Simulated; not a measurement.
input.yaml

```yaml
crystal:
  lattice:
    - [2.3522879563, 0.0, 0.0]
    - [0.0, 2.3522879563, 0.0]
    - [0.0, 0.0, 2.3522879563]
  atoms:
    - { symbol: Cr, position: [0.0, 0.0, 0.0] }
hamiltonian:
  xc: revpbe
  pseudopotentials:
    kind: paw
    paw:
      Cr: "pseudopotentials/Cr.paw"
basis:
  ecutwfc: 420
  fft_grid_basis: typed
kpoints:
  mp_grid: { grid: [22, 22, 22], shift: [0, 0, 0] }
magnetization:
  spin_polarized: false
scf:
  occupations: { method: fermi_dirac, width: 0.1 }
```

Terminal output

```
Engine: dft, aarch64-unknown-linux-gnu
Pseudopotentials: kind: paw
Pseudopotential: Cr, paw, valence charge 14, recommended cutoff 420 eV (normal) 
Functional definition: revPBE
  parameter kappa = 1.245
  parameter beta = 0.06672455060314922
  exchange = pbe_x(kappa = kappa, mu = beta*pi^2/3)
  correlation = pbe_c(beta = beta)
Crystal: 1 atoms, lattice volume = 13.016 Å³
Basis set: ecut = 420 eV, 251 PW (Γ)
Bands: 11, of which v1, the nominal top of the filled ones, is band 7 counted from 1 (6 counted from 0)
Symmetry: 48 space group operations
Space group: Pm-3m (ITA 221), of the structure as read, at distance tolerance 2.4e-5 Å
k-points: 364 of 10648
Non-local potential: Cr, projectors of the file, l = 0: 3, l = 1: 2, l = 2: 3, l = 3: 1
PAW form: soft (Blöchl's): semilocal exchange-correlation on the pseudo side does not see the compensation charge
PAW frozen core: Cr, regenerated for the run's functional, and the local potential with it (the file was generated under x = pbe(κ = 0.804, μ = 0.2195149727645171), c = pbe(β = 0.06672455060314922))
PAW one-centre angular grid: Cr, 590 points (default); XC on 64 Gauss nodes
Initial density: superposition of atomic densities (neutral atoms: chi_scale 0, normalization atom), corrected by the library's trained network
Initial wavefunctions: pseudopotential atomic-orbital guess
Functional: x = revpbe(κ = 1.245, μ = 0.2195149727645171), c = pbe(β = 0.06672455060314922)
SCF iter   1: F=—  HF=-3379.938879 eV  |F-HF|=—  |Δ(HF+E_count)|=         —  Δρ=6.13e-3  dr2=2.06e-3  ethr=1.77e-3  ⟨swp⟩=3.8  Hψ=19299  notcnv=0
SCF iter   2: F=—  HF=-3379.939273 eV  |F-HF|=—  |Δ(HF+E_count)|=   3.94e-4  Δρ=3.42e-3  dr2=4.61e-4  ethr=1.47e-5  ⟨swp⟩=1.0  Hψ=6916  notcnv=0
SCF iter   3: F=—  HF=-3379.939631 eV  |F-HF|=—  |Δ(HF+E_count)|=   3.58e-4  Δρ=1.48e-3  dr2=2.13e-4  ethr=3.29e-6  ⟨swp⟩=2.7  Hψ=6119  notcnv=0
SCF iter   4: F=—  HF=-3379.939588 eV  |F-HF|=—  |Δ(HF+E_count)|=   4.29e-5  Δρ=2.35e-4  dr2=3.87e-6  ethr=1.52e-6  ⟨swp⟩=2.5  Hψ=6019  notcnv=0
SCF iter   5: F=—  HF=-3379.939589 eV  |F-HF|=—  |Δ(HF+E_count)|=   7.60e-7  Δρ=6.71e-5  dr2=3.77e-7  ethr=2.77e-8  ⟨swp⟩=2.2  Hψ=5483  notcnv=0
SCF iter   6: F=-3379.939589 eV  HF=-3379.939589 eV  |F-HF|=4.09e-10  |Δ(HF+E_count)|=   7.09e-8  Δρ=2.06e-6  dr2=3.33e-10  ethr=7.14e-10  ⟨swp⟩=2.3  Hψ=8187  notcnv=0
SCF 1 converged in 6 iterations: F = -3379.939589 eV  dr2 = 3.33e-10
SCF converged after 6 iterations
Free energy (F): -3379.939589 eV
Harris-Foulkes:  -3379.939589 eV  (|F-HF|=4.09e-10)
Internal energy: -3379.893818 eV  (E = F + TS)
E sigma→0 (E₀):  -3379.916703 eV
Entropy (-TS):   -0.045771 eV (-45.771 meV/atom)
Fermi energy:    17.047378 eV
--- Per-component energies (eV) ---
  E_band       = -175.543125
  E_kinetic    = 344.165704
  E_local      = -1345.889056  (includes V_loc(G=0)·N_el)
  E_nonlocal   = 80.644142
  E_hartree    = 582.942031
  E_xc         = -139.371805
  E_vxc        = -177.568376  (∫ρ·V_xc dr)
  E_paw        = -1200.220602  (= ΣΔE_a)
  E_vpaw       = -242.779095  (= ΣTr[D̂ρ^β])
  E_aug_tail   = 0.000377  (compensation charges beyond the density's cutoff)
  E_ewald      = -1702.128184
  E_core_change = -0.036424  (= ΣΔE_core)
  E_smearing   = -0.045771  (= −TS)
  E_closure    = 0.000000  (closes the sum)
  Σ components = -3379.939589   (vs F -3379.939589, Δ=0.00e0)
```

Timing: the run behind this took 1.1 s of wall time on 2 threads (processor not recorded). The program was a development build.
